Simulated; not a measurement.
MgMg2Sb2, CaAl2Si2 type at its r2SCAN geometry, run at 4 levels of theory. No spin polarisation. The prototype was imposed, so other structures may be more stable.

The LDA input:
```yaml
crystal:
  lattice:
    - [4.569654443, 0.0, 0.0]
    - [-2.2848272215, 3.9574368341, 0.0]
    - [0.0, 0.0, 7.2399368141]
  atoms:
    - { symbol: Mg, position: [0.0, 0.0, 0.0] }
    - { symbol: Mg, position: [0.3333333333, 0.6666666667, 0.6336548727] }
    - { symbol: Mg, position: [0.6666666667, 0.3333333333, 0.3663451273] }
    - { symbol: Sb, position: [0.3333333333, 0.6666666667, 0.2287526248] }
    - { symbol: Sb, position: [0.6666666667, 0.3333333333, 0.7712473752] }
kpoints:
  mp_grid: { grid: [6, 6, 4] }
  band_path:
    path:
      - [0.0, 0.0, 0.0]
      - [0.5, 0.0, 0.0]
      - [0.3333333333, 0.3333333333, 0.0]
      - [0.0, 0.0, 0.5]
      - [0.5, 0.0, 0.5]
      - [0.3333333333, 0.3333333333, 0.5]
      - [0.0, 0.419271, 0.34375]
    npoints: 1
hamiltonian:
  xc: lda
scf:
  occupations: { method: fixed }
  n_extra_bands: 5
output:
  forces: true
  stress: true
  eigenvalues: true
```

Main results, then, where recorded, the levels near the gap in eV from the Fermi energy (columns number the bands from 0), one row a point of the path (Γ, M, K, A, L, H, (0, 0.419, 0.344)):
```
Crystal: 5 atoms, lattice volume = 130.928 Å³
Symmetry: 12 space group operations
Space group: P-3m1 (ITA 164)
```
```
Basis set: ecut = 420 eV, 2575 PW (Γ)
k-points: 24 of 144
SCF 1 converged in 6 iterations: F = -18378.423112 eV  dr2 = 8.91e-8
Free energy (F): -18378.423112 eV
Fermi energy:    7.072792 eV
--- Forces (eV/Å), atoms counted from 1 ---
  atom   1  Mg      0.00000      0.00000      0.00000
  atom   2  Mg      0.00000      0.00000    -0.00774
  atom   3  Mg      0.00000      0.00000      0.00774
  atom   4  Sb      0.00000      0.00000    -0.05770
  atom   5  Sb      0.00000      0.00000      0.05770
--- Stress (GPa, compression-positive) ---
       -2.027228       0.000000       0.000000
        0.000000      -2.027228       0.000000
        0.000000       0.000000      -2.056770
  P = ⅓ Tr σ = -2.0371 GPa (-20.371 kbar)
```
```tsv
band_25	band_26	band_27	band_28	band_29	band_30	band_31	band_32
-1.075	-1.075	-0.385	-0.385	0.000	0.966	1.177	3.075
-3.766	-3.201	-2.264	-2.189	-0.888	0.384	1.936	2.134
-3.599	-3.599	-2.524	-2.524	-2.500	0.248	4.153	4.256
-3.015	-0.779	-0.779	-0.702	-0.702	1.745	1.784	2.752
-4.562	-1.810	-1.669	-1.631	-1.509	0.404	1.324	1.720
-4.280	-3.961	-3.311	-0.979	-0.979	1.788	1.788	2.453
-4.195	-2.303	-1.954	-1.344	-1.265	0.068	1.459	2.560
```

With LDA the valence top lies at Γ and the conduction bottom at k = (0, 0.419, 0.344), 0.07 eV higher; the smallest vertical gap, at Γ, is 0.97 eV. (So small a gap could close between the points sampled.)

r2SCAN. Against the first input these blocks differ (the band path and keys that only write files left aside):
```yaml
hamiltonian:
  xc: r2scan
```

```
Basis set: ecut = 500 eV, 3357 PW (Γ)
k-points: 24 of 144
SCF 1 converged in 7 iterations: F = -18779.942240 eV  dr2 = 2.68e-8
Free energy (F): -18779.942240 eV
Fermi energy:    7.213320 eV
--- Forces (eV/Å), atoms counted from 1 ---
  atom   1  Mg      0.00000      0.00000      0.00000
  atom   2  Mg      0.00000      0.00000      0.00232
  atom   3  Mg      0.00000      0.00000    -0.00232
  atom   4  Sb      0.00000      0.00000    -0.00133
  atom   5  Sb      0.00000      0.00000      0.00133
--- Stress (GPa, compression-positive) ---
       -0.015370       0.000000       0.000000
        0.000000      -0.015370       0.000000
        0.000000       0.000000       0.005704
  P = ⅓ Tr σ = -0.0083 GPa (-0.083 kbar)
```
```tsv
band_25	band_26	band_27	band_28	band_29	band_30	band_31	band_32
-1.153	-1.153	-0.418	-0.418	0.000	1.791	1.806	3.440
-3.844	-3.308	-2.381	-2.183	-0.954	0.820	2.457	2.481
-3.636	-3.636	-2.615	-2.600	-2.600	0.601	4.629	4.770
-2.993	-0.836	-0.836	-0.763	-0.763	2.302	2.485	3.089
-4.692	-1.901	-1.724	-1.679	-1.566	0.910	1.693	2.185
-4.377	-4.024	-3.442	-1.034	-1.034	2.248	2.248	2.891
-4.292	-2.357	-2.055	-1.422	-1.325	0.594	1.882	2.933
```

The r2SCAN gap is indirect, 0.59 eV (Γ to k = (0, 0.419, 0.344)), below the direct gap of 1.77 eV at M. The lowest empty level at K lies only 7 meV higher, so the place of the conduction bottom isn't settled. The mean stress is close to zero (-0.01 GPa).

Problem. Another run on the same cell gave
```
Basis set: ecut = 420 eV, 2575 PW (Γ)
k-points: 14 of 72
SCF 1 stopped early in 5 iterations: F = -18742.254841 eV  dr2 = 3.59e-6
SCF 2 stopped early in 7 iterations: F = -18752.086112 eV  dr2 = 1.07e-6
hybrid outer 1: dexx = +1.013e-2 eV, tail = 1.10e-4 eV
SCF 3 converged in 4 iterations: F = -18752.085759 eV  dr2 = 2.58e-9
hybrid outer 2: dexx = +5.374e-7 eV, tail = 4.03e-8 eV, Δε = 2.72e-3 eV, ΔF = 2.32e-3 eV/Å
Free energy (F): -18752.085759 eV
Fermi energy:    7.044217 eV
--- Forces (eV/Å), atoms counted from 1 ---
  atom   1  Mg      0.00000      0.00000      0.00000
  atom   2  Mg      0.00000      0.00000      0.01605
  atom   3  Mg      0.00000      0.00000    -0.01605
  atom   4  Sb      0.00000      0.00000    -0.06272
  atom   5  Sb      0.00000      0.00000      0.06272
--- Stress (GPa, compression-positive) ---
       -0.149144       0.000000       0.000000
        0.000000      -0.149144       0.000000
        0.000000       0.000000      -0.116237
  P = ⅓ Tr σ = -0.1382 GPa (-1.382 kbar)
```
```tsv
band_25	band_26	band_27	band_28	band_29	band_30	band_31	band_32
-1.208	-1.208	-0.434	-0.434	0.000	1.772	1.817	3.659
-4.141	-3.548	-2.527	-2.330	-1.000	0.867	2.554	2.638
-3.930	-3.930	-2.783	-2.778	-2.778	0.681	4.837	5.032
-3.248	-0.878	-0.878	-0.794	-0.794	2.367	2.519	3.315
-5.060	-2.014	-1.819	-1.779	-1.665	0.933	1.812	2.293
-4.727	-4.331	-3.670	-1.088	-1.088	2.357	2.357	3.116
-4.624	-2.517	-2.176	-1.499	-1.399	0.604	1.980	3.077
```
Which level of theory gave it?

Solution. It is HSE06, judged by the exchange loop and the size of the gap (a near hybrid could fit too), on 6×6×2; the blocks that differ from the first input, but for the band path:
```yaml
kpoints:
  mp_grid: { grid: [6, 6, 2] }
hamiltonian:
  xc: hse06
```
With HSE06 the valence top lies at Γ and the conduction bottom at k = (0, 0.419, 0.344), 0.60 eV higher; the smallest vertical gap, at Γ, is 1.77 eV. The mean stress, -0.1 GPa, is small, and the program warns that its thresholds are loose for a hybrid's stress.

PBE0. Against the first input these blocks differ (the band path and keys that only write files left aside):
```yaml
kpoints:
  mp_grid: { grid: [6, 6, 2] }
hamiltonian:
  xc: pbe0
```

```
Basis set: ecut = 420 eV, 2575 PW (Γ)
k-points: 14 of 72
SCF 1 stopped early in 5 iterations: F = -18742.254992 eV  dr2 = 3.57e-6
SCF 2 stopped early in 8 iterations: F = -18750.939320 eV  dr2 = 1.15e-6
hybrid outer 1: dexx = +1.811e-2 eV, tail = 1.33e-4 eV
SCF 3 converged in 5 iterations: F = -18750.939048 eV  dr2 = 3.91e-10
hybrid outer 2: dexx = +9.237e-7 eV, tail = 5.53e-8 eV, Δε = 2.93e-3 eV, ΔF = 3.94e-3 eV/Å
Free energy (F): -18750.939048 eV
Fermi energy:    6.728408 eV
--- Forces (eV/Å), atoms counted from 1 ---
  atom   1  Mg      0.00000      0.00000      0.00000
  atom   2  Mg      0.00000      0.00000      0.01437
  atom   3  Mg      0.00000      0.00000    -0.01437
  atom   4  Sb      0.00000      0.00000    -0.05617
  atom   5  Sb      0.00000      0.00000      0.05617
--- Stress (GPa, compression-positive) ---
       -0.190688       0.000000       0.000000
        0.000000      -0.190688       0.000000
        0.000000       0.000000      -0.152594
  P = ⅓ Tr σ = -0.1780 GPa (-1.780 kbar)
```
```tsv
band_25	band_26	band_27	band_28	band_29	band_30	band_31	band_32
-1.221	-1.221	-0.431	-0.431	0.000	2.377	2.439	4.317
-4.226	-3.632	-2.569	-2.369	-1.011	1.489	3.185	3.286
-4.016	-4.016	-2.850	-2.833	-2.833	1.293	5.524	5.727
-3.321	-0.891	-0.891	-0.794	-0.794	2.988	3.152	3.964
-5.175	-2.042	-1.851	-1.803	-1.693	1.549	2.432	2.936
-4.834	-4.427	-3.760	-1.102	-1.102	2.995	2.995	3.771
-4.744	-2.590	-2.212	-1.520	-1.375	1.177	2.602	3.711
```

With PBE0 the valence top lies at Γ and the conduction bottom at k = (0, 0.419, 0.344), 1.18 eV higher; the smallest vertical gap, at Γ, is 2.38 eV. The mean stress, -0.2 GPa, is small, and the program warns that its thresholds are loose for a hybrid's stress.

Small level splittings and stresses of the hybrids carry the error of their coarser meshes.

Totals of different functionals can't be compared.

No spin-orbit coupling is included; it can move band edges with weight on the heavy atoms by tenths of an eV.

Wall-clock times with 5 atoms in the input: LDA single point, 2.2 s; PBE band structure, 5 s; r2SCAN single point, 5.3 s; PBE relaxation, 11 s; r2SCAN relaxation, 18 s; PBE0 single point, 77 s; HSE06 single point, 81 s. They ran on 4 threads of Arm Neoverse V1. Launch command: `dft run input.yaml --threads 4 --pin off --max-ram 7372MiB --backend cpu --events-out ev --progress --plain --runs-dir out`. Each time covers all that its run computed. The hosts were shared, so the times are rough. The program was a development build.
